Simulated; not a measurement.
**KYS2: a single-point run**

Wanted: a converged single-point run for KYS2, and a check of what comes out. The structure is shown as the input types it. The cell is built on a prototype (ordering on rocksalt) and needn't be the phase found in nature.

Method: density functional or hybrid calculation with the settings of its input, plane waves (as first typed).

3 further runs of the same task are left out: 3 that didn't finish.

### 1 The starting structure

It takes space group R-3m (No. 166, trigonal). The conventional cell has a = 4.044 Å, b = 4.044 Å, c = 21.939 Å, α = 90.00°, β = 90.00°, γ = 120.00°. K (site symmetry -3m) has 6 S at 3.19 Å as nearest neighbours. Y (site symmetry -3m) has 6 S at 2.77 Å as nearest neighbours. Around S (site symmetry 3m) lie 3 Y at 2.77 Å and 3 K at 3.19 Å.

As a file:

```xyz
4
Lattice="2.0219 1.1673 7.3129 -2.0219 1.1673 7.3129 0.0000 -2.3347 7.3129" Properties=species:S:1:pos:R:3 pbc="T T T"
K     2.0219    1.1673    7.3129
Y     0.0000    0.0000   10.9693
S     0.0000    0.0000    5.1399
S     0.0000    0.0000   16.7987
```

### 2 The calculation

Contents of input.yaml:

```yaml
crystal:
  lattice:
    - [2.0218760281, 1.1673306691, 7.3128841509]
    - [-2.0218760281, 1.1673306691, 7.3128841509]
    - [0.0, -2.3346613382, 7.3128841509]
  atoms:
    - { symbol: K, position: [1.0, 0.0, 0.0] }
    - { symbol: "Y", position: [0.5, 0.5, 0.5] }
    - { symbol: S, position: [0.2342857407, 0.2342857407, 0.2342857407] }
    - { symbol: S, position: [0.7657142593, 0.7657142593, 0.7657142593] }
kpoints:
  mp_grid: { grid: [6, 6, 6] }
hamiltonian:
  xc: pbe
scf:
  occupations: { method: fixed }
  n_extra_bands: 5
  mixing: { beta: 0.005 }
  max_iter: 80
output:
  forces: true
  stress: true
  eigenvalues: true
```

On the command line:

```console
> dft run input.yaml --threads 4 --pin off --max-ram 3686MiB --backend cpu --events-out ev --progress --plain --runs-dir out
```

What happens when this is run?

The program finished normally. That alone doesn't make the input a sound one.

Look at the input: scf.mixing.beta is 0.005. What could go wrong: mixing too weak. Here it converged all the same; such a setting changes the road, not the converged state.

The test: delete scf.mixing.beta (the default then holds).

Run times: of two timed runs behind this (inputs of 4 atoms), the shorter took 0.62 s of wall time and the longer 0.87 s, on 4 threads (processor not recorded). Of these: PBE single point, 0.62 s. The program was a development build.
